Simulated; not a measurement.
Calculated field gradients at the nuclei for Ta5N6

The cell is an entry of the Crystallography Open Database (COD), ions relaxed with PBE at fixed cell.

```
Ta N
1.0
     5.17600    0.00000    0.00000
    -2.58800    4.48255    0.00000
     0.00000    0.00000   10.35300
Ta N
10 12
Direct
  0.33333 0.66667 0.00000
  0.66667 0.33333 0.50000
  0.66667 0.33333 0.00000
  0.33333 0.66667 0.50000
  0.32479 0.00000 0.25000
  0.32479 0.32479 0.75000
  0.00000 0.32479 0.25000
  0.67521 0.00000 0.75000
  0.67521 0.67521 0.25000
  0.00000 0.67521 0.75000
  0.33766 0.00000 0.62152
  0.33766 0.33766 0.12152
  0.00000 0.33766 0.62152
  0.66234 0.00000 0.12152
  0.66234 0.66234 0.62152
  0.00000 0.66234 0.12152
  0.00000 0.66234 0.37848
  0.66234 0.66234 0.87848
  0.66234 0.00000 0.37848
  0.00000 0.33766 0.87848
  0.33766 0.33766 0.37848
  0.33766 0.00000 0.87848
```

Atom numbers follow the list; atoms alike are taken as one site, whose name carries the number of the first.

Level of theory: DFT, PBE, plane waves and PAW, with spin–orbit coupling, 420 eV cutoff, Γ-centred 8×8×4 k-points, Fermi–Dirac smearing 0.05 eV.

Conventions: |V_zz| ≥ |V_yy| ≥ |V_xx|, η = (V_xx − V_yy)/V_zz, C_Q = eQV_zz/h. Directions are in the Cartesian axes of the cell vectors above, for the atom listed; none is given where the gradient is under 0.02 or η is above 0.95.

Q: Which values are expected at the nuclei?

A: 

```
site  first atom          first shell  V_zz (10²¹ V/m²)     η  direction of V_zz (x, y, z)
 Ta1           1        6 N at 2.13 Å             -0.30  0.00               0.00 0.00 1.00
 Ta5           5   6 N at 2.17–2.20 Å             -9.84  0.19               1.00 0.00 0.00
   N          11  5 Ta at 2.13–2.20 Å             -0.72  0.98                            –
```

An axis of threefold or higher order runs through Ta1, so V_zz lies along it and η is zero.

At this cell the PBE pressure is 7 GPa, so with PBE the cell would grow if it were relaxed. With no gap above 0.1 eV, as in a metal, the gradients converge slowly in k; expect changes of a tenth or more on a denser mesh. With these PAW files V_zz is typically within 2 to 3 % of all-electron values, but misses above 10 % occur on Ta. Where η is near 1 the sign of V_zz means little.

Timing: the run behind this (22 atoms in its input) took 69 s of wall time on 4 threads of AMD EPYC 9R45 (Zen 5), with a peak memory of 4.7 GiB. Launch command: `dft run input.yaml --threads 4 --pin off --max-ram 8192MiB --backend cpu --events-out ev --progress --plain --runs-dir out`. The host was shared with other jobs. The program was a development build.
